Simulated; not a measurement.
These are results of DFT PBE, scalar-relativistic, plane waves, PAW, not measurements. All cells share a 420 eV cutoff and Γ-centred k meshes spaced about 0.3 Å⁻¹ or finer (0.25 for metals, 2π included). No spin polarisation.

Relaxed forms of Cd4S3:

Cell 1. Space group Cm (No. 8), monoclinic, a = 7.227 Å, b = 4.173 Å, c = 13.387 Å, β = 100.4°. Around Cd on its first site lie 4 S at 2.55–2.57 Å; Cd on its second site is surrounded by 3 S at 2.58 Å and 1 Cd at 2.77 Å; around Cd on its third site lie 4 S at 2.54–2.57 Å; S on its first site is surrounded by 4 Cd at 2.54–2.57 Å; 3 more sites not described.

Cell 2. Space group R-3m (No. 166), trigonal, a = 3.858 Å, c = 35.181 Å. Cd on its first site is surrounded by 6 S at 2.74 Å; around Cd on its second site lie 3 S at 2.74 Å and 3 Cd at 3.09 Å; around S on a site of symmetry -3m lie 6 Cd at 2.74 Å; S on a site of symmetry 3m is surrounded by 6 Cd at 2.74 Å.

Cell 3. Space group P-43m (No. 215), cubic, a = 5.578 Å. Around Cd lie 3 S at 2.56 Å; S is surrounded by 4 Cd at 2.56 Å.

Their energies and Kohn–Sham gaps, in order of energy:

```json
{"row": "a", "ΔE (meV/atom)": "0", "gap on mesh (eV)": "0.80"}
{"row": "b", "ΔE (meV/atom)": "62", "gap on mesh (eV)": "none"}
{"row": "c", "ΔE (meV/atom)": "97", "gap on mesh (eV)": "0.60"}
```

**Question.** Which row belongs to which cell?

**Answer.** Row a is cell 1, row b is cell 2, row c is cell 3. Counting S atoms around Cd (those within 1.25 times the shortest such distance or 1.15 times the sum of covalent radii; a slash parts the counts of unlike sites): cell 1 (Cm, 28.4 Å³/atom) has Cd 1/3/4; cell 2 (R-3m, 21.6 Å³/atom) has Cd 3/6; cell 3 (P-43m, 24.8 Å³/atom) has Cd 3.

Gaps are read on each cell's k mesh and can be smaller between its points; Kohn–Sham gaps at this level usually fall short of measured ones, and a small gap can close altogether. The zero gap of R-3m may come from the functional, which often closes small gaps, or the cell may be a true semimetal. With atoms moved at random, cell 3 (by 37 meV/atom) fell into a lower structure and cell 1 came back. Cell 2 had no clear such test and can be a saddle point.

Timing: 3 of the runs behind this (PBE cell relaxation; inputs of 7 atoms) took 33 s to 7.4 min of wall time each, on one thread of Arm Neoverse V2. Launch command: `dft run input.yaml --threads 1 --pin off --max-ram 2560MiB --backend cpu --events-out ev --progress --plain --runs-dir out`. The hosts were shared with other jobs. The program was a development build.
